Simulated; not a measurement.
H started in the widest void in rocksalt MgS, 65 atoms, charge +1

All numbers come from an electronic-structure code (PAW, plane waves, no spin–orbit coupling) at the single k point (¼, ¼, ¼) without its symmetry partners. The atoms were relaxed with PBEsol in a fixed cell; other functionals are single points on those atoms unless said otherwise. The valence top and gap of the host come from its small cell on a dense mesh, with the band extrema sought between the mesh points, lined up by the mean potential, PBEsol gap 2.73 eV, HSE06 gap 3.83 eV. The charge correction uses an assumed dielectric constant of 10.

Relaxed structure:

```
S Mg H
1.0
    10.36396    0.00000    0.00000
     0.00000   10.36396    0.00000
     0.00000    0.00000   10.36396
S Mg H
32 32 1
Direct
  0.25096 0.00145 0.00292
  0.25096 0.00157 0.50044
  0.24841 0.49936 0.00459
  0.24848 0.49954 0.49928
  0.75079 0.00008 0.00273
  0.75080 0.00009 0.50074
  0.74818 0.49928 0.00300
  0.74814 0.49926 0.50067
  0.00141 0.25102 0.00292
  0.00153 0.25102 0.50043
  0.00004 0.75084 0.00274
  0.00005 0.75085 0.50073
  0.49930 0.24847 0.00458
  0.49949 0.24853 0.49931
  0.49922 0.74823 0.00301
  0.49920 0.74819 0.50068
  0.00617 0.00622 0.25182
  0.00094 0.00098 0.75169
  0.99653 0.50187 0.25179
  0.99915 0.50044 0.75177
  0.50179 0.99659 0.25179
  0.50039 0.99920 0.75177
  0.49053 0.49063 0.25146
  0.49834 0.49840 0.75182
  0.25235 0.25237 0.25262
  0.25074 0.25079 0.75189
  0.24988 0.75483 0.25188
  0.24976 0.75018 0.75182
  0.75479 0.24994 0.25188
  0.75013 0.24982 0.75182
  0.74860 0.74865 0.25178
  0.74962 0.74967 0.75175
  0.00064 0.00069 0.00109
  0.00072 0.00077 0.50235
  0.99811 0.50098 0.00047
  0.99816 0.50097 0.50309
  0.50093 0.99818 0.00046
  0.50092 0.99821 0.50308
  0.49859 0.49864 0.00025
  0.49862 0.49867 0.50323
  0.24963 0.24967 0.99510
  0.24996 0.25000 0.50883
  0.24963 0.75079 0.99975
  0.24967 0.75104 0.50394
  0.75074 0.24968 0.99974
  0.75099 0.24971 0.50395
  0.74966 0.74972 0.00095
  0.74969 0.74974 0.50259
  0.25516 0.99390 0.25158
  0.25062 0.99973 0.75172
  0.23598 0.52107 0.25209
  0.24851 0.50131 0.75190
  0.75373 0.99778 0.25173
  0.75081 0.99931 0.75177
  0.74813 0.50028 0.25183
  0.74877 0.50018 0.75183
  0.99386 0.25522 0.25158
  0.99967 0.25067 0.75172
  0.99772 0.75379 0.25173
  0.99926 0.75086 0.75177
  0.52102 0.23605 0.25211
  0.50126 0.24856 0.75192
  0.50022 0.74820 0.25184
  0.50012 0.74883 0.75184
  0.35071 0.35077 0.25028
```

Chemical potentials μ are those of reference phases of the elements at zero temperature by the same functional (the usual solids, diamond for C, grey Sn, and the molecules H2, N2, O2, F2, Cl2, Br2 and S8).

| functional | E(defect) − E(host) − Σ nμ + q·E_VBM (eV) | monopole (eV) | alignment (eV) | formation energy at E_F = VBM (eV) | moment (μB) | wall time, shared host |
| --- | --- | --- | --- | --- | --- | --- |
| PBEsol | -0.09 | 0.20 | -0.01 | 0.10 | 0 (no spin) | 7.4 s on NVIDIA GB200 (relaxation) |
| HSE06 | -0.42 | 0.20 | 0.00 | -0.22 | 0 (no spin) | 13 s on NVIDIA GB200 |

Question: How does the monopole term follow by hand for this cubic cell?

Answer: q²·α·e²/(4πε₀)/(2εL) with the Madelung constant α = 2.837 and e²/4πε₀ = 14.40 eV·Å: 1 × 2.837 × 14.40 / (2 × 10 × 10.364) = 0.20 eV.

HSE06 one-electron levels near the gap (the ten most localised at most), from the host's valence top, not corrected for the charge's images:

| level (eV) | spin | filling | atoms sharing it | element of the atom with most weight |
| --- | --- | --- | --- | --- |
| -0.11 | both | 2.00 | 39.6 | spread |
| -0.10 | both | 2.00 | 39.2 | spread |

All elements are taken at their own reference at once; growth conditions shift these energies, within the limits that competing phases set.

One k point and a cell of this size can leave errors of several tenths of an eV in such numbers.
